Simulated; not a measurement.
**ZnPt with and without relativity**

```
Zn Pt
1.0
     2.87711    0.00000    0.00000
     0.00000    2.87711    0.00000
     0.00000    0.00000    3.52597
Zn Pt
1 1
Direct
  0.50000 0.50000 0.50000
  0.00000 0.00000 0.00000
```

The cell comes from a relaxation on PAW files under the same functional, begun from a database entry that needn't be the ground state.

All-electron LAPW under PBE, with a Γ-centred 14×14×12 k mesh, Fermi–Dirac smearing of 0.05 eV, no spin polarisation. The basis error target is 0.5 meV/atom. The same cell is solved at each level of relativity (Schrödinger's equation, the scalar-relativistic one), and each level may then relax the cell.

The elements are taken as Pt fcc, Zn hcp, each relaxed on PAW files under the same functional and computed by the same method as the compound; zero-point and thermal terms are left out. Formation energies keep the scalar-relativistic cells of compound and elements, so at the other levels neither side is at rest.

Spin–orbit coupling wasn't run.

```csv
level,P at the cell (GPa),gap (eV),ΔE(formation) at the fixed cells (eV/atom),relaxed V (Å³/atom)
scalar-relativistic,0.02,0.00,-0.559,14.60
non-relativistic,17.22,0.00,-0.635,?
```

Question: Give the missing entry: row "non-relativistic", column "relaxed V (Å³/atom)".

Answer: 16.16.

Question: Does scalar relativity shrink or swell this crystal?

Answer: It shrinks it by 9.7 % in volume against the non-relativistic cell.

Question: How do the Löwdin populations move when relativity is switched off?

Answer: Pt 6s 1.15 → 1.00, Pt 5d 9.29 → 9.47 electrons an atom. The projections hold only the shells that the free atoms fill, so charge of other character is partly counted to these shells and partly left out.

Timing: 4 timed runs behind this (inputs of 2 atoms) took 52 s to 4.1 min of wall time each, on one thread of Intel Xeon 6975P-C (Granite Rapids). Launch command: `dft run input.yaml --threads 1 --pin off --max-ram 2048MiB --backend cpu --events-out ev --progress --plain --runs-dir out`. The hosts were shared, and the program was a development build.
